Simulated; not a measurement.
Theory: DFT PBE, scalar-relativistic, plane waves, PAW. All cells share a 420 eV cutoff and Γ-centred k meshes spaced at most about 0.3 Å⁻¹ (about 0.25 or finer for metals, 2π included). No spin polarisation.

Each guess is relaxed in cell and atoms at zero pressure, on a coarse mesh first where it starts far from rest and then on a converged one. The steps can't lower the symmetry of the start, but it can rise. Energies are static (0 K, no zero-point motion).

Two unrelaxed guesses for SiPdPt3:

A.

```yaml
crystal:
  lattice:
    - [4.27048, 0.00000, 0.00000]
    - [0.00000, 4.27048, 0.00000]
    - [0.00000, 0.00000, 4.27048]
  atoms:
    - { symbol: Si, position: [0.00000, 0.00000, 0.00000] }
    - { symbol: Pd, position: [0.50000, 0.50000, 0.50000] }
    - { symbol: Pt, position: [0.00000, 0.00000, 0.50000] }
    - { symbol: Pt, position: [0.00000, 0.50000, 0.00000] }
    - { symbol: Pt, position: [0.50000, 0.00000, 0.00000] }
```

B.

```yaml
crystal:
  lattice:
    - [4.12987, 0.00000, 0.00000]
    - [0.00000, 4.12987, 0.00000]
    - [0.00000, 0.00000, 4.12987]
  atoms:
    - { symbol: Si, position: [0.00000, 0.00000, 0.00000] }
    - { symbol: Pd, position: [0.50000, 0.50000, 0.50000] }
    - { symbol: Pt, position: [0.00000, 0.50000, 0.50000] }
    - { symbol: Pt, position: [0.50000, 0.00000, 0.50000] }
    - { symbol: Pt, position: [0.50000, 0.50000, 0.00000] }
```

Question: Where do they end, and which end is lower?

Answer: A ends lower, by 1.21 eV/atom. A: Pm-3m at 15.6 Å³/atom → Pm-3m (antiperovskite type) at 18.1 Å³/atom; B: Pm-3m at 14.1 Å³/atom → Pm-3m (antiperovskite type) at 22.4 Å³/atom. Counting Pd or Pt atoms around Si (for each partner element, those within 1.25 times its shortest distance or 1.15 times the sum of covalent radii, where it is the nearest in units of that sum or under 1.3; the shortest distance is added where it is long for a bond), the end of A has Si 6 and the end of B has Si 12 from 3.4 Å. End of A. Conventional cell: a = 4.488 Å. Around Si lie 6 Pt at 2.24 Å; around Pd lie 12 Pt at 3.17 Å; around Pt lie 2 Si at 2.24 Å, 4 Pd at 3.17 Å and 8 Pt at 3.17 Å. End of B. Conventional cell: a = 4.820 Å. Around Si lie 12 Pt at 3.41 Å; Pd has 6 Pt at 2.41 Å; Pt is surrounded by 2 Pd at 2.41 Å, 4 Si at 3.41 Å and 8 Pt at 3.41 Å.

Ends held by symmetry can be saddle points. Even the lowest of the cells shown lies +0.28 eV/atom against the elements. Spin–orbit coupling, which can matter for Pt, is left out. Some structure types and database cells were kept out of the candidates from the start, so a known form may be missing.
